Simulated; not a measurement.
This is a relaxation of cell and atoms with a PAW code on InBi (h-MgO type); the level of theory is r2SCAN. The starting cell comes from a relaxation with PBE.

Input (YAML):
```yaml
crystal:
  lattice:
    - [5.2812097073, 0.0, 0.0]
    - [-2.6406048536, 4.5736617692, 0.0]
    - [0.0, 0.0, 6.3578172139]
  atoms:
    - { symbol: In, position: [0.3333333333, 0.6666666667, 0.25] }
    - { symbol: In, position: [0.6666666667, 0.3333333333, 0.75] }
    - { symbol: Bi, position: [0.6666666667, 0.3333333333, 0.25] }
    - { symbol: Bi, position: [0.3333333333, 0.6666666667, 0.75] }
kpoints:
  mp_grid: { grid: [6, 6, 4] }
hamiltonian:
  xc: r2scan
scf:
  occupations: { method: fermi_dirac, width: 0.02 }
relax:
  f_tol: 0.005
  cell: {}
output:
  write_density: true
  write_potential: true
  elf: true
  volumetric_format: npy
```

Command: `dft run input.yaml --threads 2 --pin off --max-ram 2211MiB --backend cpu --events-out ev --progress --plain --runs-dir out`.

The log, with set-up remarks and timings taken out:
```
Functional definition: r2SCAN
  parameter k0 = 0.174
  parameter k1 = 0.065
  parameter a1 = 4.9479
  exchange = r2scan_x(k0 = k0, k1 = k1, a1 = a1)
  correlation = r2scan_c
Crystal: 4 atoms, lattice volume = 153.570 Å³
Basis set: ecut = 500 eV, 3899 PW (Γ)
Bands: 34, of which v1, the nominal top of the filled ones, is band 28 counted from 1 (27 counted from 0)
Symmetry: 24 space group operations
Space group: P63/mmc (ITA 194)
k-points: 21 of 144
SCF 1 converged in 8 iterations: F = -36045.323034 eV  dr2 = 2.45e-9
relax step 1: F+E_penalty+E_count = -36045.32303352 eV  P = -1.229 GPa  Ω = 153.570 Å³
SCF 2 converged in 6 iterations: F = -36045.345088 eV  dr2 = 1.16e-7
relax step 2: F+E_penalty+E_count = -36045.34508834 eV  P = +0.407 GPa  Ω = 146.450 Å³
SCF 3 converged in 5 iterations: F = -36045.346871 eV  dr2 = 2.19e-7
relax step 3: F+E_penalty+E_count = -36045.34687137 eV  P = -0.024 GPa  Ω = 148.117 Å³
SCF 4 converged in 6 iterations: F = -36045.346310 eV  dr2 = 3.83e-12
relax step 4: F+E_penalty+E_count = -36045.34631013 eV  P = -0.028 GPa  Ω = 148.117 Å³  (SCF on a basis re-selected at this cell)
Free energy (F): -36045.346310 eV
Internal energy: -36045.341295 eV  (E = F + TS)
E sigma→0 (E₀):  -36045.343802 eV
Entropy (-TS):   -0.005015 eV (-1.254 meV/atom)
Fermi energy:    7.306225 eV
--- Stress (GPa, compression-positive) ---
       -0.046008       0.000000       0.000000
        0.000000      -0.046008       0.000000
        0.000000       0.000000       0.007221
  P = ⅓ Tr σ = -0.0283 GPa (-0.283 kbar)
--- Relaxed structure (3 steps of the walk, 3 accepted, 1 SCFs on fresh bases) ---
  F+E_penalty+E_count = -36045.34631013 eV
  cell:  # Å, volume = 148.1175 Å³
    - [5.205814, 0.000000, 0.000000]
    - [-2.602907, 4.508367, 0.000000]
    - [0.000000, 0.000000, 6.311004]
  atoms:
    - { symbol: In, position: [0.333333, 0.666667, 0.250000] }
    - { symbol: In, position: [0.666667, 0.333333, 0.750000] }
    - { symbol: Bi, position: [0.666667, 0.333333, 0.250000] }
    - { symbol: Bi, position: [0.333333, 0.666667, 0.750000] }
```

Planar averages along the third cell vector, from rho_z.tsv and v_z.tsv (valence density with its augmentation; electrostatic potential energy of an electron, of which only differences have a meaning):
```
z (Å)  ρ (e/Å³)  v_es (eV)
 0.00     0.066      10.08
 0.26     0.077       9.65
 0.39     0.092       9.09
 0.66     0.155       6.94
 0.79     0.221       5.13
 1.05     0.483       0.43
 1.18     0.661      -1.81
 1.45     0.962      -4.59
 1.58     1.010      -4.94
 1.84     0.833      -3.54
 1.97     0.661      -1.81
 2.24     0.330       2.86
 2.37     0.221       5.13
 2.63     0.116       8.23
 2.76     0.092       9.09
 3.02     0.069       9.97
 3.16     0.066      10.08
 3.42     0.077       9.65
 3.55     0.092       9.09
 3.81     0.155       6.94
 3.94     0.221       5.13
 4.21     0.483       0.43
 4.34     0.661      -1.81
 4.60     0.962      -4.59
 4.73     1.010      -4.94
 5.00     0.833      -3.54
 5.13     0.661      -1.81
 5.39     0.330       2.86
 5.52     0.221       5.13
 5.79     0.116       8.23
 5.92     0.092       9.09
 6.18     0.069       9.97
```

The walk took 3 steps and changed the volume by -3.6 %. The last SCF, on a fresh basis, lies 5.8 meV an atom below the first. Final cell: it is hexagonal, P6_3/mmc (No. 194); a = 5.206 Å, c = 6.311 Å in the conventional setting, 37.03 Å³ an atom. In has 5 Bi at 3.01–3.16 Å; Bi has 5 In at 3.01–3.16 Å.

Computed, not measured; no magnetism was allowed, and whether the structure is a known phase isn't checked.

Where bands overlap, v1 and c1 are numbered by the electron count and aren't everywhere filled or empty.

Overlapping bands make a metal at that level, for which these meshes are coarse; small forces, stresses and energy differences are uncertain.

Wall-clock times with 4 atoms in the input: PBE band structure, 20 s; PBE relaxation, 31 s; r2SCAN relaxation, 62 s. They ran on 2 threads (processor not recorded). The times give a sense of scale, and aren't a controlled comparison. The program was a development build.
